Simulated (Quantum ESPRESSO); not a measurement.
# ZrB (Cmmm) in Quantum ESPRESSO: a series of runs

The runs below take ZrB through energy-loss spectrum, phonons, with LDA, PBE.

Everything below comes from runs of Quantum ESPRESSO 7.5. Logs are shortened: lines on timing, memory, paths and dates and some standing lists are left out, and cuts for length are marked.

### Step 1. The structure

Symmetry: Cmmm, No. 65, orthorhombic system. Conventional cell: a = 3.923 Å, b = 3.971 Å, c = 4.014 Å, α = 90.00°, β = 90.00°, γ = 90.00°. Zr (site symmetry mmm) has 4 B at 1.96 to 1.99 Å as nearest neighbours. B (site symmetry mmm) is surrounded by 4 Zr at 1.96 to 1.99 Å.

The cell was built by a generator and needn't be a form met in nature.

### Step 2. Energy-loss spectrum, LDA

Contents of pw.in:

```
&CONTROL
  calculation = 'scf'
  prefix = 'pwscf'
  outdir = './tmp'
  pseudo_dir = './pseudo'
  tprnfor = .true.
  tstress = .true.
  disk_io = 'low'
/
&SYSTEM
  ibrav = 0
  celldm(1) = 8
  nat = 2
  ntyp = 2
  ecutwfc = 76
  nbnd = 13
  occupations = 'smearing'
  smearing = 'mv'
  degauss = 0.00999582
/
&ELECTRONS
  conv_thr = 4d-10
  electron_maxstep = 120
  mixing_beta = 0.5
/
ATOMIC_SPECIES
Zr    91.2240 Zr.upf
B     10.8100 B.upf
CELL_PARAMETERS alat
  0.4633215063846  -0.4690574889392   0.0000000000000
  0.4633215063846   0.4690574889392   0.0000000000000
  0.0000000000000   0.0000000000000   0.9481572399798
ATOMIC_POSITIONS crystal
Zr     0.0000000000    0.0000000000    0.5000000000
B      0.5000000000    0.5000000000    0.5000000000
K_POINTS automatic
8 8 6 1 1 1
```

Contents of scf2.in:

```
&CONTROL
  calculation = 'scf'
  prefix = 'pwscf'
  outdir = './tmp'
  pseudo_dir = './pseudo'
  tprnfor = .true.
  tstress = .true.
  disk_io = 'low'
/
&SYSTEM
  ibrav = 0
  celldm(1) = 8
  nat = 2
  ntyp = 2
  ecutwfc = 76
  nbnd = 13
  occupations = 'smearing'
  smearing = 'mv'
  degauss = 0.00999582
/
&ELECTRONS
  conv_thr = 1d-11
  electron_maxstep = 120
  mixing_beta = 0.5
  startingpot = 'file'
  startingwfc = 'file'
/
ATOMIC_SPECIES
Zr    91.2240 Zr.upf
B     10.8100 B.upf
CELL_PARAMETERS alat
  0.4633215063846  -0.4690574889392   0.0000000000000
  0.4633215063846   0.4690574889392   0.0000000000000
  0.0000000000000   0.0000000000000   0.9481572399798
ATOMIC_POSITIONS crystal
Zr     0.0000000000    0.0000000000    0.5000000000
B      0.5000000000    0.5000000000    0.5000000000
K_POINTS automatic
8 8 6 1 1 1
```

Contents of eels.in:

```
&LR_INPUT
  prefix = 'pwscf'
  outdir = './tmp'
  restart_step = 5000
  restart = .false.
/
&LR_CONTROL
  calculator = 'lanczos'
  approximation = 'RPA_with_CLFE'
  q1 = 0
  q2 = 0
  q3 = 0.8085232213
  itermax = 400
/
```

Contents of spectrum.in:

```
&LR_INPUT
  prefix = 'pwscf'
  outdir = './tmp'
  eels = .true.
  itermax0 = 400
  itermax = 20000
  extrapolation = 'osc'
  epsil = 0.02
  units = 1
  start = 0
  end = 40
  increment = 0.2
/
```

Contents of spectrum_short.in:

```
&LR_INPUT
  prefix = 'pwscf'
  outdir = './tmp'
  eels = .true.
  itermax0 = 266
  itermax = 20000
  extrapolation = 'osc'
  epsil = 0.02
  units = 1
  start = 0
  end = 40
  increment = 0.2
/
```

Potentials or basis: PseudoDojo 0.4.1 SR LDA stringent.

On the command line:

```sh
$ OMP_NUM_THREADS=1 pw.x -in pw.in > pw.out
$ OMP_NUM_THREADS=1 pw.x -in scf2.in > scf2.out
$ OMP_NUM_THREADS=1 turbo_eels.x -in eels.in > eels.out
$ OMP_NUM_THREADS=1 turbo_spectrum.x -in spectrum.in > spectrum.out
$ OMP_NUM_THREADS=1 turbo_spectrum.x -in spectrum_short.in > spectrum_short.out
```

pw.out:

```text
This program is part of the open-source Quantum ESPRESSO suite
     for quantum simulation of materials; please cite
         "P. Giannozzi et al., J. Phys.:Condens. Matter 21 395502 (2009);
         "P. Giannozzi et al., J. Phys.:Condens. Matter 29 465901 (2017);
         "P. Giannozzi et al., J. Chem. Phys. 152 154105 (2020);
     in publications or presentations arising from this work. More details at

     Message from routine setup:
     using ibrav=0 with symmetry is DISCOURAGED, use correct ibrav instead

     G-vector sticks info
     --------------------
     sticks:   dense  smooth     PW     G-vecs:    dense   smooth      PW
     Sum         673     673    197                18911    18911    3051

     Using Slab Decomposition

     bravais-lattice index     =            0
     lattice parameter (alat)  =       8.0000  a.u.
     unit-cell volume          =     211.0031 (a.u.)^3
     number of atoms/cell      =            2
     number of atomic types    =            2
     number of electrons       =        15.00
     number of Kohn-Sham states=           13
     kinetic-energy cutoff     =      76.0000  Ry
     charge density cutoff     =     304.0000  Ry
     scf convergence threshold =      4.0E-10
     mixing beta               =       0.5000
     number of iterations used =            8  plain     mixing
     Exchange-correlation= SLA  PW   NOGX NOGC
                           (   1   4   0   0   0   0   0)

     celldm(1)=   8.000000  celldm(2)=   0.000000  celldm(3)=   0.000000
     celldm(4)=   0.000000  celldm(5)=   0.000000  celldm(6)=   0.000000

     crystal axes: (cart. coord. in units of alat)
               a(1) = (   0.463322  -0.469057   0.000000 )
               a(2) = (   0.463322   0.469057   0.000000 )
               a(3) = (   0.000000   0.000000   0.948157 )

     reciprocal axes: (cart. coord. in units 2 pi/alat)
               b(1) = (  1.079164 -1.065967  0.000000 )
               b(2) = (  1.079164  1.065967 -0.000000 )
               b(3) = ( -0.000000  0.000000  1.054677 )

     PseudoPot. # 1 for Zr read from file:
     Zr.upf
     Pseudo is Norm-conserving + core correction, Zval = 12.0
     Generated using ONCVPSP code by D. R. Hamann
     Using radial grid of 1584 points,  6 beta functions with:
                l(1) =   0
                l(2) =   0
                l(3) =   1
                l(4) =   1
                l(5) =   2
                l(6) =   2

     PseudoPot. # 2 for B  read from file:
     B.upf
     Pseudo is Norm-conserving + core correction, Zval =  3.0
     Generated using ONCVPSP code by D. R. Hamann
     Using radial grid of 1498 points,  4 beta functions with:
                l(1) =   0
                l(2) =   0
                l(3) =   1
                l(4) =   1

     atomic species   valence    mass     pseudopotential
     Zr               12.00    91.22400     Zr( 1.00)
     B                 3.00    10.81000     B ( 1.00)

      8 Sym. Ops., with inversion, found

   Cartesian axes

     site n.     atom                  positions (alat units)
         1        Zr     tau(   1) = (   0.0000000   0.0000000   0.4740786  )
         2        B      tau(   2) = (   0.4633215   0.0000000   0.4740786  )

     number of k points=    60  Marzari-Vanderbilt smearing, width (Ry)=  0.0100
                       cart. coord. in units 2pi/alat
        k(    1) = (   0.1348955   0.0000000   0.0878898), wk =   0.0208333
        k(    2) = (   0.1348955   0.0000000   0.2636693), wk =   0.0208333
        k(    3) = (   0.1348955   0.0000000   0.4394489), wk =   0.0208333
        k(    4) = (   0.2697911   0.1332459   0.0878898), wk =   0.0416667
        k(    5) = (   0.2697911   0.1332459   0.2636693), wk =   0.0416667
        k(    6) = (   0.2697911   0.1332459   0.4394489), wk =   0.0416667
[... 52 lines left out ...]
        k(   59) = (   0.0000000  -0.9327215   0.2636693), wk =   0.0208333
        k(   60) = (   0.0000000  -0.9327215   0.4394489), wk =   0.0208333

     Dense  grid:    18911 G-vectors     FFT dimensions: (  30,  30,  45)

     Initial potential from superposition of free atoms

     starting charge      14.9978, renormalised to      15.0000
     Starting wfcs are   14 randomized atomic wfcs

     Self-consistent Calculation

     iteration #  1     ecut=    76.00 Ry     beta= 0.50
     Davidson diagonalization with overlap
     ethr =  1.00E-02,  avg # of iterations =  4.9

     total energy              =    -106.73661598 Ry
     estimated scf accuracy    <       0.80910655 Ry

     iteration #  2     ecut=    76.00 Ry     beta= 0.50
     Davidson diagonalization with overlap
     ethr =  5.39E-03,  avg # of iterations =  2.3

     total energy              =    -106.90073199 Ry
     estimated scf accuracy    <       0.01782758 Ry

     iteration #  3     ecut=    76.00 Ry     beta= 0.50
     Davidson diagonalization with overlap
     ethr =  1.19E-04,  avg # of iterations =  4.6
[... 36 lines left out ...]
     total energy              =    -106.90424537 Ry
     estimated scf accuracy    <       0.00000003 Ry

     iteration #  9     ecut=    76.00 Ry     beta= 0.50
     Davidson diagonalization with overlap
     ethr =  1.71E-10,  avg # of iterations =  2.0

     total energy              =    -106.90424537 Ry
     estimated scf accuracy    <          7.9E-10 Ry

     iteration # 10     ecut=    76.00 Ry     beta= 0.50
     Davidson diagonalization with overlap
     ethr =  5.27E-12,  avg # of iterations =  3.5

     End of self-consistent calculation

          k = 0.1349 0.0000 0.0879 (  2378 PWs)   bands (ev):

   -36.1353 -14.3944 -13.8568 -13.7580   3.6047   9.3091   9.3761  11.4126
    13.8877  15.8842  16.0603  16.6668  18.9430

          k = 0.1349 0.0000 0.2637 (  2366 PWs)   bands (ev):

   -36.1341 -14.4245 -13.8553 -13.7567   3.7774   9.0200   9.3372  12.2698
    13.9171  15.6754  16.0963  16.4068  18.9685

          k = 0.1349 0.0000 0.4394 (  2377 PWs)   bands (ev):

   -36.1328 -14.4544 -13.8539 -13.7555   3.9606   8.7002   9.3658  13.4704
    14.0990  15.4952  15.8453  16.1142  18.6407

          k = 0.2698 0.1332 0.0879 (  2366 PWs)   bands (ev):

   -36.0669 -14.4060 -14.3224 -13.7127   4.4848   9.3735   9.9560  10.6578
    11.3972  15.7378  16.2698  17.8957  22.0735
[... 268 lines left out ...]
   -35.6456 -15.4204 -15.3809 -13.9380   3.7145  11.1254  12.0199  13.4096
    13.7277  14.1846  14.3408  20.5637  20.7602

          k = 0.0000-0.9327 0.2637 (  2361 PWs)   bands (ev):

   -35.6447 -15.4178 -15.3781 -13.9575   3.7721  10.6122  11.5723  13.6231
    13.8757  14.4143  14.6469  20.9844  21.7634

          k = 0.0000-0.9327 0.4394 (  2363 PWs)   bands (ev):

   -35.6437 -15.4151 -15.3753 -13.9770   3.8320  10.2129  11.2201  13.4638
    13.7823  14.5603  16.0311  20.2527  21.0372

     the Fermi energy is    11.3827 ev

!    total energy              =    -106.90424537 Ry
     estimated scf accuracy    <          1.6E-10 Ry
     smearing contrib. (-TS)   =      -0.00027048 Ry
     internal energy E=F+TS    =    -106.90397489 Ry

     The total energy is F=E-TS. E is the sum of the following terms:
     one-electron contribution =     -38.83292737 Ry
     hartree contribution      =      25.80053604 Ry
     xc contribution           =     -22.94004554 Ry
     ewald contribution        =     -70.93153801 Ry

     convergence has been achieved in  10 iterations

     Forces acting on atoms (cartesian axes, Ry/au):

     atom    1 type  1   force =     0.00000000    0.00000000    0.00000000
     atom    2 type  2   force =     0.00000000    0.00000000    0.00000000

     Total force =     0.000000     Total SCF correction =     0.000000

     Computing stress (Cartesian axis) and pressure

          total   stress  (Ry/bohr**3)                   (kbar)     P=      682.31
   0.00707216  -0.00000000   0.00000000         1040.35       -0.00        0.00
  -0.00000000   0.00701491   0.00000000           -0.00     1031.93        0.00
   0.00000000   0.00000000  -0.00017239            0.00        0.00      -25.36

=------------------------------------------------------------------------------=
   JOB DONE.
=------------------------------------------------------------------------------=
```

eels.out:

```text
This program is part of the open-source Quantum ESPRESSO suite
     for quantum simulation of materials; please cite
         "P. Giannozzi et al., J. Phys.:Condens. Matter 21 395502 (2009);
         "P. Giannozzi et al., J. Phys.:Condens. Matter 29 465901 (2017);
         "P. Giannozzi et al., J. Chem. Phys. 152 154105 (2020);
     in publications or presentations arising from this work. More details at

[... 353 lines left out ...]
     gamma(00000400)= 39.551693
     z1=       1 -0.181801848239622E-01 -0.389862864128631E-17
     End of Lanczos iterations

     Finished linear response calculation...

     US routines

     EELS routines

=------------------------------------------------------------------------------=
   JOB DONE.
=------------------------------------------------------------------------------=
```

It took 25 min on 1 thread of Intel Xeon at 2.50GHz (Skylake/Cascade Lake), shared host; peak memory 0.64 GiB.

Results:

```
Free energy                      : -1454.5064 eV
Pressure                         : 68.2 GPa
Band gap on the k mesh           : none (metal or under the smearing width)
Peak of the energy-loss function : 39.8 eV
```

Energy-loss function at q = [0.0, 0.0, 1.2] (Å⁻¹, cartesian):
```csv
energy (eV),loss
0.0,0.000
1.8,0.006
3.4,0.065
5.2,0.170
7.0,0.221
8.6,0.247
10.4,0.289
12.2,0.376
13.8,0.467
15.6,0.408
17.4,0.275
19.0,0.235
20.8,0.272
22.4,0.351
24.2,0.394
26.0,0.340
27.6,0.291
29.4,0.272
31.2,0.280
32.8,0.289
34.6,0.296
36.4,0.326
38.0,0.400
39.8,0.540
```

Caveat: the Lanczos chain is short for so many electrons, so humps in the spectrum may be artefacts; the pressure on the cell as given is tens of GPa.

(Part 1 of 3 ends here.)
